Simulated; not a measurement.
# TaTe under changes of volume

One of the cells (23.659 Å³/atom); the others are scaled copies at fixed shape and fractional positions:

```
Ta Te
1.0
     3.61695    0.00000    0.00000
     0.00000    3.61695    0.00000
     0.00000    0.00000    3.61695
Ta Te
1 1
Direct
  0.00000 0.00000 0.00000
  0.50000 0.50000 0.50000
```

The cell was built by a generator and needn't be a form met in nature.

* Program: an electronic-structure code
* Functional: PBE
* Potentials or basis: all-electron LAPW, scalar-relativistic
* Cutoff: 211 eV (chosen from the basis error)
* Basis error allowed: 0.0005 eV/atom
* k mesh: 7 × 7 × 7
* Occupations: fermi-dirac, width 0.05 eV
* Spin: no spin polarisation

```tsv
volume (Å³/atom)	energy over the lowest point (meV/atom)	pressure (GPa)
22.239	0.00	-12.0
22.713	38.34	-13.7
23.186	81.25	-15.1
23.659	128.11	-16.4
24.132	178.36	-17.5
24.605	231.52	-18.4
25.079	?	?
```

Task: What does the run at 25.079 Å³/atom give?

Result: Energy over the lowest point 287.13 meV/atom; pressure -19.1 GPa.

Worked out: A Birch-Murnaghan fit of order 3 (a polynomial in V^(-2/3)) to the other rows has no minimum within the range. It gives 287.24 meV/atom at 25.079 Å³/atom, against the run's 287.13, and -dE/dV = -19.2 GPa, against -19.1.

Energies are extrapolated to zero smearing.

Timing: 6 timed runs behind this (PBE single point; inputs of 2 atoms) needed 8.5 to 9.4 s of wall time each (median 9.3 s), on one thread of Arm Neoverse V2. Launch command: `dft run input.yaml --threads 1 --pin off --max-ram 3072MiB --backend cpu --events-out ev --progress --plain --runs-dir out`. The hosts were shared, so the times are rough. The program was a development build.
